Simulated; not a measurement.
An input:

```yaml
crystal:
  lattice:
    - [2.5509642394, 0.0, 0.0]
    - [-1.2754821197, 2.2091998355, 0.0]
    - [0.0, 0.0, 8.8696875083]
  atoms:
    - { symbol: Fe, position: [1.0, 1.0, 1.0], spin: 2.566 }
    - { symbol: Fe, position: [1.0, 0.0, 0.5], spin: 2.566 }
    - { symbol: Fe, position: [0.3333333333, 0.6666666667, 0.25], spin: 2.577 }
    - { symbol: Fe, position: [0.6666666667, 0.3333333333, 0.75], spin: 2.577 }
hamiltonian:
  xc: blyp
  pseudopotentials:
    kind: paw
    paw:
      Fe: "pseudopotentials/Fe.paw"
basis:
  ecutwfc: 420
  fft_grid_basis: typed
kpoints:
  mp_grid: { grid: [19, 19, 5], shift: [0, 0, 0] }
magnetization:
  spin_polarized: true
scf:
  occupations: { method: fermi_dirac, width: 0.05 }
```

Output

```
Engine: dft, x86_64-unknown-linux-gnu
Pseudopotentials: kind: paw
Pseudopotential: Fe, paw, valence charge 16, recommended cutoff 420 eV (normal) 
Functional definition: BLYP
  parameter beta = 0.0042
  parameter a = 0.04918
  parameter b = 0.132
  parameter c = 0.2533
  parameter d = 0.349
  exchange = b88_x(beta = beta)
  correlation = lyp_c(a = a, b = b, c = c, d = d)
Crystal: 4 atoms, lattice volume = 49.986 Å³
Basis set: ecut = 420 eV, 1019 PW (Γ), exchange–correlation on 36×36×120 points (8 copies of the dense FFT grid, shifted against one another)
Bands: 45, of which v1, the nominal top of the filled ones, is band 32 counted from 1 (31 counted from 0)
Symmetry: 24 space group operations
Space group: P63/mmc (ITA 194), of the structure as read, at distance tolerance 3.7e-5 Å
Magnetic group: BNS 194.263 (UNI 1493), of the structure as read, at distance tolerance 3.7e-5 Å
k-points: 120 of 1805
Non-local potential: Fe, projectors of the file, l = 0: 3, l = 1: 2, l = 2: 3, l = 3: 1
PAW form: soft (Blöchl's): semilocal exchange-correlation on the pseudo side does not see the compensation charge
PAW frozen core: Fe, regenerated for the run's functional, and the local potential with it (the file was generated under x = pbe(κ = 0.804, μ = 0.2195149727645171), c = pbe(β = 0.06672455060314922))
PAW one-centre angular grid: Fe, 590 points (default); XC on 64 Gauss nodes
Initial density: superposition of atomic densities (chi_scale 0.1, normalization cell)
Starting moments: Σ|m| = 10.286 μB on 4 of 4 sites
Initial wavefunctions: pseudopotential atomic-orbital guess
Functional: x = b88, c = lyp
SCF iter   1: F=—  HF=-17950.730610 eV  |F-HF|=—  |Δ(HF+E_count)|=         —  Δρ=6.18e-2 (↑6.18e-2 ↓4.40e-2)  dr2=2.77e0  dr2_m=3.34e-1  M=8.461 μB ∫|m|=8.617 μB  β_m=0.30  ethr=3.10e-3  ⟨swp⟩=5.8  Hψ=35196  notcnv=0  defer=49
Mixer restart at iter 1: flushing history
SCF iter   2: F=—  HF=-17950.019678 eV  |F-HF|=—  |Δ(HF+E_count)|=   7.11e-1  Δρ=5.74e-2 (↑4.47e-2 ↓5.74e-2)  dr2=9.57e-2  dr2_m=1.17e0  M=10.417 μB ∫|m|=10.594 μB  β_m=0.29  ethr=3.10e-3  ⟨swp⟩=2.4  Hψ=16826  notcnv=0  defer=811
SCF iter   3: F=—  HF=-17950.499320 eV  |F-HF|=—  |Δ(HF+E_count)|=   4.80e-1  Δρ=4.72e-2 (↑4.72e-2 ↓3.85e-2)  dr2=5.36e-2  dr2_m=8.24e-1  M=10.458 μB ∫|m|=10.668 μB  β_m=0.41  ethr=1.50e-4  ⟨swp⟩=2.0  Hψ=15222  notcnv=0  defer=814
SCF iter   4: F=—  HF=-17951.381950 eV  |F-HF|=—  |Δ(HF+E_count)|=   8.83e-1  Δρ=2.98e-2 (↑2.78e-2 ↓2.98e-2)  dr2=3.79e-2  dr2_m=3.68e-1  M=10.352 μB ∫|m|=10.602 μB  β_m=0.61  ethr=8.38e-5  ⟨swp⟩=2.9  Hψ=22442  notcnv=0  defer=813
SCF iter   5: F=—  HF=-17952.005254 eV  |F-HF|=—  |Δ(HF+E_count)|=   6.23e-1  Δρ=1.94e-2 (↑1.94e-2 ↓1.41e-2)  dr2=2.85e-1  dr2_m=7.36e-2  M=10.287 μB ∫|m|=10.606 μB  β_m=0.47  ethr=5.92e-5  ⟨swp⟩=2.9  Hψ=21418  notcnv=0  defer=813
SCF iter   6: F=—  HF=-17952.058642 eV  |F-HF|=—  |Δ(HF+E_count)|=   5.34e-2  Δρ=1.07e-2 (↑1.07e-2 ↓5.75e-3)  dr2=3.45e-2  dr2_m=2.55e-2  M=10.265 μB ∫|m|=10.603 μB  β_m=0.59  ethr=5.92e-5  ⟨swp⟩=2.9  Hψ=20175  notcnv=0  defer=812
SCF iter   7: F=—  HF=-17952.082686 eV  |F-HF|=—  |Δ(HF+E_count)|=   2.40e-2  Δρ=2.90e-3 (↑1.90e-3 ↓2.90e-3)  dr2=4.25e-4  dr2_m=2.53e-3  M=10.232 μB ∫|m|=10.591 μB  β_m=0.77  ethr=5.38e-5  ⟨swp⟩=2.0  Hψ=17351  notcnv=0  defer=814
SCF iter   8: F=—  HF=-17952.082779 eV  |F-HF|=—  |Δ(HF+E_count)|=   9.28e-5  Δρ=1.67e-3 (↑6.10e-4 ↓1.67e-3)  dr2=5.20e-4  dr2_m=5.27e-4  M=10.232 μB ∫|m|=10.594 μB  β_m=0.89  ethr=6.64e-7  ⟨swp⟩=2.2  Hψ=16756  notcnv=0  defer=814
SCF iter   9: F=—  HF=-17952.082805 eV  |F-HF|=—  |Δ(HF+E_count)|=   2.60e-5  Δρ=3.50e-4 (↑2.98e-4 ↓3.50e-4)  dr2=3.24e-5  dr2_m=3.68e-5  M=10.236 μB ∫|m|=10.599 μB  β_m=0.70  ethr=6.64e-7  ⟨swp⟩=2.1  Hψ=14558  notcnv=0  defer=814
SCF iter  10: F=—  HF=-17952.082786 eV  |F-HF|=—  |Δ(HF+E_count)|=   1.94e-5  Δρ=5.63e-5 (↑4.77e-5 ↓5.63e-5)  dr2=2.45e-6  dr2_m=4.37e-7  M=10.236 μB ∫|m|=10.599 μB  β_m=0.85  ethr=5.06e-8  ⟨swp⟩=2.3  Hψ=16380  notcnv=0  defer=814
SCF iter  11: F=—  HF=-17952.082799 eV  |F-HF|=—  |Δ(HF+E_count)|=   1.28e-5  Δρ=3.13e-5 (↑1.90e-5 ↓3.13e-5)  dr2=9.33e-7  dr2_m=4.75e-8  M=10.237 μB ∫|m|=10.600 μB  β_m=0.88  ethr=3.83e-9  ⟨swp⟩=2.1  Hψ=15455  notcnv=0  defer=814
SCF iter  12: F=—  HF=-17952.082799 eV  |F-HF|=—  |Δ(HF+E_count)|=   6.08e-7  Δρ=3.34e-6 (↑1.99e-6 ↓3.34e-6)  dr2=5.26e-9  dr2_m=8.70e-10  M=10.237 μB ∫|m|=10.600 μB  β_m=0.94  ethr=1.46e-9  ⟨swp⟩=2.1  Hψ=15184  notcnv=0  defer=814
SCF iter  13: F=-17952.082799 eV  HF=-17952.082799 eV  |F-HF|=1.92e-9  |Δ(HF+E_count)|=   2.73e-9  Δρ=1.45e-6 (↑1.45e-6 ↓1.32e-6)  dr2=2.55e-9  dr2_m=8.83e-11  M=10.237 μB ∫|m|=10.600 μB  ethr=8.23e-12  ⟨swp⟩=1.2  Hψ=30926  notcnv=0
SCF 1 converged in 13 iterations: F = -17952.082799 eV  dr2 = 2.55e-9
SCF converged after 13 iterations
Magnetization: 10.2372 μB (37.1186 up, 26.8814 down)
Absolute magnetization: 10.6000 μB (∫|ρ↑−ρ↓|, with the PAW one-centre terms)
Spin contamination: 0.1640 ħ² per cell (⟨S²⟩ above its minimum at these occupations)
Per-site moments (μB) at R_I (Å): [(2.5850650093487246, 1.0522727487605859), (2.5850650093487264, 1.0522727487605859), (2.5930790049291277, 1.0522727487605859), (2.593079004929128, 1.0522727487605859)]
Free energy (F): -17952.082799 eV
Harris-Foulkes:  -17952.082799 eV  (|F-HF|=1.92e-9)
Internal energy: -17952.045932 eV  (E = F + TS)
E sigma→0 (E₀):  -17952.064366 eV
Entropy (-TS):   -0.036867 eV (-9.217 meV/atom)
Fermi energy:    17.126602 eV
--- Per-component energies (eV) ---
  E_band       = -927.965507
  E_kinetic    = 1396.300476
  E_local      = -8757.464996  (includes V_loc(G=0)·N_el)
  E_nonlocal   = 877.418534
  E_hartree    = 3674.199942
  E_xc         = -460.945494
  E_vxc        = -591.970323  (∫ρ·V_xc dr)
  E_paw        = -5510.785270  (= ΣΔE_a)
  E_vpaw       = -1200.647015  (= ΣTr[D̂ρ^β])
  E_aug_tail   = 0.003625  (compensation charges beyond the density's cutoff)
  E_ewald      = -9170.812546
  E_core_change = 0.039797  (= ΣΔE_core)
  E_smearing   = -0.036867  (= −TS)
  E_closure    = 0.000000  (closes the sum)
  Σ components = -17952.082799   (vs F -17952.082799, Δ=0.00e0)
```

Launched by

```sh
dft run input.yaml --threads 2 --pin off --max-ram 5120MiB --backend cpu --events-out ev --progress --plain --runs-dir out
```

On 2 threads of Intel(R) Xeon(R) 6975P-C (Granite Rapids) (shared host) this took about 11 s of wall time and 21 s of CPU time.
